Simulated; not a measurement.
## Ionic part of the dielectric constant of Cu₂S, mode by mode

Level of theory: DFT PBE, scalar-relativistic, plane waves, PAW. Settings: 420 eV plane-wave cutoff, Γ-centred 6×6×6 mesh, fixed occupations. No spin polarisation. Phonons by linear response, acoustic sum rule imposed.

Space group Fd-3m (No. 227), cubic, a = 9.884 Å. Around Cu lie 2 S at 2.14 Å; S is surrounded by 4 Cu at 2.14 Å.

It was reached by relaxing an invented guess, and it needn't be the stable form of this composition.

The primitive cell has V = 241.38 Å³ and ε∞,zz = 2.927. Each polar mode adds Δε = (4.92064×10⁷/V)·S/ν² along z, with S its oscillator strength in e²/amu, ν in cm⁻¹ and V in Å³.

**Question.** From these modes, find each Δε and ε0,zz.
```
ν (cm⁻¹)  S_zz (e²/amu)
  105.40        0.00223
  426.57        0.00256
```

**Answer.**
```json
{"ν (cm⁻¹)": "105.40", "Δε": "0.04"}
{"ν (cm⁻¹)": "426.57", "Δε": "0.00"}
```

The sum is 0.04, so ε0,zz = 2.97; the run's tensor has 2.97.

**Question.** Where do the longitudinal modes lie for a wave vector along z?

**Answer.** At 106.14, 426.78 cm⁻¹. The Lyddane–Sachs–Teller product Π(ν_LO/ν_TO)² = 1.02 agrees with ε0/ε∞ = 1.01.

Time and hardware: the PBE phonon run behind this took 16 min of wall time on one thread of Arm Neoverse V1, with a peak memory of 1.9 GiB. Launch command: `dft run input.yaml --threads 1 --pin off --max-ram 2560MiB --backend cpu --events-out ev --progress --plain --runs-dir out`. The host was shared with other jobs. The program was a development build.
